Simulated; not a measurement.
# A Se vacancy in wurtzite CdSe, 95 atoms, charge +2

All numbers come from an electronic-structure code (PAW, plane waves, no spin–orbit coupling) at the single k point (¼, ¼, ¼) without its symmetry partners. The atoms were relaxed with PBEsol in a fixed cell; other functionals are single points on those atoms unless said otherwise. The valence top and gap of the host come from its small cell on a dense mesh, with the band extrema sought between the mesh points, lined up by the mean potential, PBEsol gap 0.54 eV, HSE06 gap 1.61 eV. The charge correction uses an assumed dielectric constant of 9.5.

Cell: a = 12.907 Å, b = 14.903 Å, c = 14.042 Å, α = 90.00°, β = 90.00°, γ = 90.00°.

Nearest atoms after relaxation, from the placed atom (for vacancies from the middle of the vacant sites): Cd at 3.30 Å, Cd at 3.30 Å, Cd at 3.30 Å, Cd at 3.37 Å.

Chemical potentials μ are those of reference phases of the elements at zero temperature by the same functional (the usual solids, diamond for C, grey Sn, and the molecules H2, N2, O2, F2, Cl2, Br2 and S8).

| functional | E(defect) − E(host) − Σ nμ + q·E_VBM (eV) | monopole (eV) | alignment (eV) | formation energy at E_F = VBM (eV) | moment (μB) | wall time, shared host |
| --- | --- | --- | --- | --- | --- | --- |
| PBEsol | 1.05 | 0.61 | -0.44 | 1.22 | 0 (no spin) | 12 s on NVIDIA GB200 (relaxation) |
| HSE06 | 0.42 | 0.61 | -0.41 | 0.62 | 0 (no spin) | 3 min on NVIDIA GB200 |

HSE06 one-electron levels near the gap (the ten most localised at most), from the host's valence top, not corrected for the charge's images:

```csv
level (eV),spin,filling,atoms sharing it,element of the atom with most weight
-0.29,both,2.00,56.1,spread
-0.27,both,2.00,60.1,spread
-0.08,both,2.00,56.5,spread
-0.01,both,2.00,56.5,spread
```

All elements are taken at their own reference at once; growth conditions shift these energies, within the limits that competing phases set.

One k point and a cell of this size can leave errors of several tenths of an eV in such numbers.
